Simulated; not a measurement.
These are results of an electronic-structure code, DFT PBE, scalar-relativistic, plane waves, PAW, not measurements. Each cell gets a short relaxation within its symmetry: 420 eV, a coarse mesh through Γ, smearing of 0.2 eV, at most 16 steps to 0.08 eV/Å and 0.8 GPa. Magnetic atoms start with parallel moments. Energies are free energies per atom, good to about 0.1 eV/atom between metallic cells, end volumes are rough, and groups of ends are read at 0.1 Å.

Two trial cells of MnC6, not yet relaxed:

Cell 1.

```
Mn C
1.0
     5.05539    0.00000    0.00000
    -2.52769    4.37810    0.00000
     0.00000    0.00000    4.54722
Mn C
1 6
Direct
  0.00000 0.00000 0.50000
  0.50000 0.00000 0.50000
  0.00000 0.50000 0.50000
  0.50000 0.50000 0.50000
  0.33333 0.66667 0.50000
  0.66667 0.33333 0.50000
  0.00000 0.00000 0.00000
```

Cell 2.

```
Mn C
1.0
     2.29176    1.32315    4.22445
    -2.29176    1.32315    4.22445
     0.00000   -2.64630    4.22445
Mn C
1 6
Direct
  0.00000 0.00000 0.00000
  0.16670 0.83330 0.50000
  0.16670 0.50000 0.83330
  0.50000 0.16670 0.83330
  0.83330 0.16670 0.50000
  0.83330 0.50000 0.16670
  0.50000 0.83330 0.16670
```

Task: Does the order of the two change on relaxation?

Result: As given, cell 2 is lower by 1.29 eV/atom. Relaxed, cell 2 is lower by 1.15 eV/atom, so the order holds. Cell 1 goes from P6/mmm at 14.4 Å³/atom to P6/mmm at 10.5 Å³/atom and gains 0.35 eV/atom. Cell 2 goes from R-3m at 11.0 Å³/atom to R-3m at 8.5 Å³/atom and gains 0.21 eV/atom. The closest pair in cell 1 goes from C–C at 1.46 Å to C–C at 1.39 Å. The closest pair in cell 2 goes from C–C at 1.53 Å to C–C at 1.45 Å. At the end: counting C atoms around Mn (those within 1.25 times the shortest such distance or 1.15 times the sum of covalent radii, 1.27 where that leaves under three; a plus sign parts nearer from farther groups), cell 1 has Mn 2+6 and cell 2 has Mn 12. Cell 1 and cell 2 both hold C–C nets.

Other magnetic orders may lie lower.

Time and hardware: of two of the runs behind this (PBE cell relaxation; inputs of 7 atoms), the shorter needed 28 s of wall time and the longer 43 s, on one thread of Intel Xeon Platinum 8375C (Ice Lake). Launch command: `dft run input.yaml --threads 1 --pin off --max-ram 2560MiB --backend cpu --events-out ev --progress --plain --runs-dir out`. The hosts were shared, and the program was a development build.
